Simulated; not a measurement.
## Two states of LaRuO3

```yaml
crystal:
  lattice:
    - [0.00000, 4.15273, 4.15273]
    - [4.15273, 0.00000, 4.15273]
    - [4.15273, 4.15273, 0.00000]
  atoms:
    - { symbol: Ru, position: [0.00000, 0.00000, 0.00000] }
    - { symbol: Ru, position: [0.50000, 0.50000, 0.50000] }
    - { symbol: O, position: [0.75000, 0.25000, 0.25000] }
    - { symbol: O, position: [0.25000, 0.75000, 0.75000] }
    - { symbol: O, position: [0.25000, 0.75000, 0.25000] }
    - { symbol: O, position: [0.75000, 0.25000, 0.75000] }
    - { symbol: O, position: [0.25000, 0.25000, 0.75000] }
    - { symbol: O, position: [0.75000, 0.75000, 0.25000] }
    - { symbol: La, position: [0.25000, 0.25000, 0.25000] }
    - { symbol: La, position: [0.75000, 0.75000, 0.75000] }
```

Single point with PBE, with U_eff = 2.93 eV on Ru d (all-electron-ortho-atomic projectors). Cutoff 420 eV, PAW datasets, 5×5×5 Γ-centred k mesh, fermi-dirac filling (width 0.0104 eV).

State A: Ru1 up, Ru2 down (collinear spin). State B: Ru1 up, Ru2 up (collinear spin).

Problem. Compare the two self-consistent states.

Solution. State B is lower by 2.1 meV an atom at zero smearing.

| state | free energy (meV/atom) | largest moment in a small sphere (μB) | net moment (μB/cell) | gap on mesh (eV) | pressure (GPa) | largest force (eV/Å) |
| --- | --- | --- | --- | --- | --- | --- |
| A | 2.1 | 0.59 | 0.00 | 0.58 | -15.7 | 0.17 |
| B | 0.0 | 0.63 | 2.00 | 0.22 | -15.9 | 0.46 |

Origin: a known structure type with other elements, at an estimated volume, so it need not be a known compound. Caveats: the state breaks the symmetry of the cell; atoms or cell far from equilibrium; an odd or shifted mesh can miss the band edges, so this level's true gap may be smaller.

Of two timed runs behind this (inputs of 10 atoms), the shorter took 4.8 min of wall time and the longer 5.5 min, on 2 threads (processor not recorded). The program was a development build.
